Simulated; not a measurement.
KCl (zincblende), relaxed with r2SCAN, was run in a PAW code under altered settings. All numbers are computed, without spin polarisation but where a row says otherwise.

```
K Cl
1.0
     0.00000    3.50728    3.50728
     3.50728    0.00000    3.50728
     3.50728    3.50728    0.00000
K Cl
1 1
Direct
  0.00000 0.00000 0.00000
  0.25000 0.25000 0.25000
```

The base run's other keys:
```yaml
kpoints:
  mp_grid: { grid: [4, 4, 4] }
hamiltonian:
  xc: hse06
scf:
  occupations: { method: fixed }
  n_extra_bands: 4
```

It takes 10 iterations with 1687 plane waves at 420 eV and 8 k points, and leaves a mean stress of +0.15 GPa. The gap over this mesh is 6.022 eV.

Outcomes, with energy and stress as changes against the base:
```tsv
setting	outcome	ΔF (meV/atom)	Δ mean stress (GPa)	gap on the mesh (eV)	iterations
PBE hybrid, exx coeff 0.75, unscreened	converged	–	-0.3	10.902	16
hamiltonian.xc: lc_wpbe	converged	–	0.0	11.388	12
PBE hybrid, exx coeff 0.5, omega 0.5 1/Å	converged	–	-0.1	6.059	11
PBE hybrid, exx coeff 0.05, omega 0.3 1/Å	converged	–	+0.1	4.973	9
scf.convergence.dr2_threshold: 0.0001	converged, warned	0.0	0.0	6.022	10
scf.max_iter: 3	converged	0.0	0.0	6.022	12
```
A dash marks a value that wasn't obtained or can't be compared. Stress is positive in compression.

- PBE hybrid, exx coeff 0.75, unscreened. That is 75 % exact exchange, at all ranges, against HSE06's 25 % screened at 0.208 1/Å. The mean stress moves by -0.3 GPa and the gap on the mesh by +4.880 eV (to 10.902). Totals of different functionals aren't comparable.
- hamiltonian.xc: lc_wpbe. The mean stress moves by 0.0 GPa and the gap on the mesh by +5.366 eV (to 11.388). It's another functional on the same cell, so totals aren't comparable.
- PBE hybrid, exx coeff 0.5, omega 0.5 1/Å. That is 50 % exact exchange, screened with ω = 0.5 1/Å, against HSE06's 25 % screened at 0.208 1/Å. The mean stress moves by -0.1 GPa and the gap on the mesh by +0.037 eV (to 6.059). Totals of different functionals aren't comparable.
- PBE hybrid, exx coeff 0.05, omega 0.3 1/Å. That is 5 % exact exchange, screened with ω = 0.3 1/Å, against HSE06's 25 % screened at 0.208 1/Å. The mean stress moves by +0.1 GPa and the gap on the mesh by -1.049 eV (to 4.973). Totals of different functionals aren't comparable.
- scf.convergence.dr2_threshold: 0.0001. It converges in 10 iterations, as the base does. Even so loose a threshold leaves the results unchanged here, which can't be counted on. Warned: force scf threshold loose.

Within 1 meV an atom, 0.1 GPa and 0.005 eV of the base stay: scf.convergence.dr2_threshold: 0.0001; scf.max_iter: 3.

The meshes of the hybrids are coarse, so their gaps aren't converged to the digits shown.

Run times: 7 timed runs behind this (inputs of 2 atoms) took 20 to 32 s of wall time each (median 28 s), on 4 threads (processor not recorded). Of these: HSE06 single point, 27 s. Launch command: `dft run input.yaml --threads 4 --pin off --max-ram 3686MiB --backend cpu --events-out ev --progress --plain --runs-dir out`. The program was a development build.
